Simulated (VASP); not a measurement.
# BP: relaxation of the cell

BP, F-43m (no. 216), 2 atoms in the cell. RPBE; PAW potentials P_GW, B_GW (PBE set).

What the run is for: choice of potentials; Relaxation passes: 2.

## Input

INCAR.step1:
```
SYSTEM = BP
GGA = RP
ISMEAR = 0
SIGMA = 0.03
LWAVE = .FALSE.
LCHARG = .FALSE.
NSW = 60
PREC = Accurate
LASPH = .TRUE.
LREAL = .FALSE.
ALGO = Normal
EDIFF = 1E-7
NELM = 120
GGA_COMPAT = .FALSE.
IBRION = 2
ISIF = 3
EDIFFG = -0.005
NELMIN = 4
ENCUT = 500
EFERMI = MIDGAP
```

INCAR.step3, as INCAR.step1 but for:
```
- NSW = 60
- IBRION = 2
- ISIF = 3
- EDIFFG = -0.005
- NELMIN = 4
+ ISIF = 2
```

KPOINTS:
```
k-points
0
Gamma
  8 8 8
```

POSCAR.step1:
```
BP
1.0
    0.0000000000      2.2690000000      2.2690000000
    2.2690000000      0.0000000000      2.2690000000
    2.2690000000      2.2690000000      0.0000000000
P B
1 1
Direct
    0.7500000000      0.7500000000      0.7500000000
    0.0000000000      0.0000000000      0.0000000000
```

Commands (each step's output is kept before the next begins):
```
cat potpaw_PBE.64/P_GW/POTCAR potpaw_PBE.64/B_GW/POTCAR > POTCAR
cp INCAR.step1 INCAR
cp POSCAR.step1 POSCAR
mpirun -np 1 vasp_std > vasp.out
cp CONTCAR POSCAR
mpirun -np 1 vasp_std > vasp.out
cp CONTCAR POSCAR
cp INCAR.step3 INCAR
mpirun -np 1 vasp_std > vasp.out
```

## Result

- Volume (A^3): 23.934
- Pressure left (GPa): 0.01
- Ionic steps: 4
- SCF steps in all: 56

Ionic steps, the passes one after another, each with its plane waves set up anew:

| Step | Energy (eV) | Volume (A^3/atom) | Pressure (GPa) | SCF steps |
|---|---|---|---|---|
| 1 | -12.23809 | 11.6816 | 3.93 | 13 |
| 2 | -12.24159 | 12.1728 | -2.56 | 9 |
| 3 | -12.24493 | 11.9669 | 0.01 | 8 |
| 4 | -12.24507 | 11.9669 | 0.01 | 13 |

The volume after each pass is 11.9669, 11.9669 A^3/atom.

VASP 6.6.1 took 23 s on 1 core (Intel Xeon Platinum 8488C (Sapphire Rapids)), a shared host.
